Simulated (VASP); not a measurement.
The system is AlGaAs2.

```
Al As Ga
1.0
     3.74673    0.00000    0.00000
     0.00000    3.74673    0.00000
     0.00000    0.00000    5.30000
Al As Ga
1 2 1
Direct
  0.00000 0.00000 0.00000
  0.00000 0.00000 0.50000
  0.50000 0.50000 0.00000
  0.50000 0.50000 0.50000
```

The cell was built by a generator and needn't be a form met in nature.

Base run:

| Property | Result |
| --- | --- |
| Program | VASP 6.6.1 |
| Functional | LDA |
| Potentials or basis | VASP PAW LDA potentials, release 64 (Al, As, Ga_d) |
| Cutoff | 520 eV |
| k mesh | 6 × 6 × 4 |
| Occupations | fermi-dirac, width 0.02 eV |
| Spin | no spin polarisation |

Its results: band gap on the k mesh none (metal or under the smearing width); pressure -2.8 GPa.

The run is repeated on the same cell with these changes: functional from LDA to PBE; potentials or basis from VASP PAW LDA potentials, release 64 (Al, As, Ga_d) to VASP PAW PBE potentials, release 64 (Al, As, Ga_d). What comes out?

Band gap on the k mesh none (metal or under the smearing width); pressure 2.3 GPa.

Not every run made on this cell is shown here.

Wall-clock times with 4 atoms in the input: LDA single point, 27 s; PBE single point, 28 s. They ran on one MPI rank of AMD EPYC 7R13 (Zen 3). Launch command: `mpirun -np 1 vasp_std > vasp.out`. This isn't a like-for-like benchmark. The hosts were shared with other jobs.
